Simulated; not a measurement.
Method: DFT PBE, scalar-relativistic, plane waves, PAW. Settings: cutoff 420 eV, Γ-centred meshes spaced at most about 0.3 Å⁻¹, and about 0.25 Å⁻¹ or finer for metals (2π included), Gaussian smearing. No spin polarisation.

Each guess is relaxed in cell and atoms at zero pressure, on a coarse mesh first where it starts far from rest and then on a converged one. The steps can't lower the symmetry of the start, but it can rise. Energies are static (0 K, no zero-point motion).

Two unrelaxed guesses for TaW4:

A.

```yaml
crystal:
  lattice:
    - [1.44912, 0.83665, 11.83205]
    - [-1.44912, 0.83665, 11.83205]
    - [0.00000, -1.67330, 11.83205]
  atoms:
    - { symbol: Ta, position: [0.00000, 0.00000, 0.00000] }
    - { symbol: W, position: [0.60000, 0.60000, 0.60000] }
    - { symbol: W, position: [0.20000, 0.20000, 0.20000] }
    - { symbol: W, position: [0.80000, 0.80000, 0.80000] }
    - { symbol: W, position: [0.40000, 0.40000, 0.40000] }
```

B.

```yaml
crystal:
  lattice:
    - [-3.24034, 3.24034, 2.04937]
    - [3.24034, -3.24034, 2.04937]
    - [3.24034, 3.24034, -2.04937]
  atoms:
    - { symbol: Ta, position: [0.00000, 0.00000, 0.00000] }
    - { symbol: W, position: [0.60000, 0.80000, 0.40000] }
    - { symbol: W, position: [0.40000, 0.20000, 0.60000] }
    - { symbol: W, position: [0.80000, 0.40000, 0.20000] }
    - { symbol: W, position: [0.20000, 0.60000, 0.80000] }
```

Question: Do they relax into the same structure? If not, which is lower?

Answer: No. B ends lower, by 81 meV/atom. A: R-3m at 17.2 Å³/atom → R-3m at 17.0 Å³/atom; B: I4/m at 17.2 Å³/atom → I4/m at 16.9 Å³/atom. Counting all near atoms (those within 1.25 times the shortest distance at each site), the end of A and the end of B both have Ta 12, W 12. End of A. Conventional cell: a = 3.025 Å, c = 32.132 Å. Ta has 6 W at 2.82 Å and 6 Ta at 3.02 Å; W on its first site is surrounded by 3 W at 2.72 Å, 3 Ta at 2.82 Å and 6 W at 3.02 Å; around W on its second site lie 6 W at 2.72–2.75 Å and 6 W at 3.02 Å. End of B. Conventional cell: a = 6.038 Å, c = 4.634 Å. Around Ta lie 4 W at 2.77 Å and 8 W at 2.98 Å; around W lie 3 W at 2.66 Å, 1 Ta at 2.77 Å, 2 Ta at 2.98 Å and 6 W at 2.98–3.08 Å.

Ends held by symmetry can be saddle points. Neither end is the lowest form computed: that has Ta and W ordered on bcc sites, space group R-3m (No. 166) and lies 0.36 eV/atom below the better end. Even the lowest of the cells shown lies +0.28 eV/atom against the elements. These runs have no spin–orbit coupling, which can matter for Ta and W.

Some types were kept out of the candidates beforehand, so the set may lack a known form.
